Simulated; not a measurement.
Theory: DFT PBE, scalar-relativistic, plane waves, PAW. Settings: cutoff 420 eV, Γ-centred meshes spaced at most about 0.3 Å⁻¹, and about 0.25 Å⁻¹ or finer for metals (2π included), Gaussian smearing. No spin polarisation in the final relaxations.

Each of these unrelaxed guesses is relaxed in cell and atoms within its symmetry. A guess keeps its type if space group and coordination stay and the shape of the cell changes little (axis ratios within about 15 %, angles within 6°); the volume may change.

1. B3Sb2P

```
CELL_PARAMETERS angstrom
5.14011 0.00000 0.00000
0.00000 5.14011 0.00000
0.00000 0.00000 4.20212
ATOMIC_POSITIONS crystal
B 0.50000 0.50000 0.00000
B 0.50000 0.50000 0.68050
B 0.50000 0.50000 0.31950
Sb 0.00000 0.50000 0.50000
Sb 0.50000 0.00000 0.50000
P 0.00000 0.00000 0.50000
```

2. Al2BC3

```
CELL_PARAMETERS angstrom
3.72736 0.00000 0.00000
-1.86368 3.22799 0.00000
0.00000 0.00000 6.32074
ATOMIC_POSITIONS crystal
Al 0.33333 0.66667 0.80057
Al 0.66667 0.33333 0.19943
B 0.00000 0.00000 0.50000
C 0.33333 0.66667 0.14550
C 0.66667 0.33333 0.85450
C 0.00000 0.00000 0.00000
```

**Question.** Which guesses survive the relaxation?

**Answer.** Guess 1 keeps its type.

```json
{"guess": "1", "kept": "yes", "start group": "P4/mmm", "end group": "P4/mmm", "V start (Å³/atom)": "18.5", "V end": "21.5", "b/a and c/a, end over start": "1.00, 1.10", "nearest neighbours start": "B 2, P 4, Sb 6", "nearest neighbours end": "B 2, P 4, Sb 6"}
{"guess": "2", "kept": "no", "start group": "P-3m1", "end group": "P-3m1", "V start (Å³/atom)": "12.7", "V end": "8.4", "b/a and c/a, end over start": "1.00, 1.43", "nearest neighbours start": "Al 7, B 14, C 7/12", "nearest neighbours end": "Al 6, B 6, C 3/6"}
```

Neighbours count within 15 % of an atom's shortest distance; end groups are read at 0.02 Å (0.05 Å in metals).

These runs have no spin–orbit coupling, which can matter for Sb. In Al2BC3 P-3m1 an odd number of electrons in the primitive cell allows no gap without spin; a larger cell or a magnetic state could open one. Cells relaxed within their symmetry can be saddle points.

In counts of neighbours, a slash parts the counts of unlike sites.

Timing: of two of the runs behind this (PBE cell relaxation; inputs of 6 atoms), the shorter took 87 s of wall time and the longer 1.9 min, on one thread of Intel Xeon at 2.5 GHz (Skylake/Cascade Lake). Launch command: `dft run input.yaml --threads 1 --pin off --max-ram 2560MiB --backend cpu --events-out ev --progress --plain --runs-dir out`. The hosts were shared with other jobs. The program was a development build.
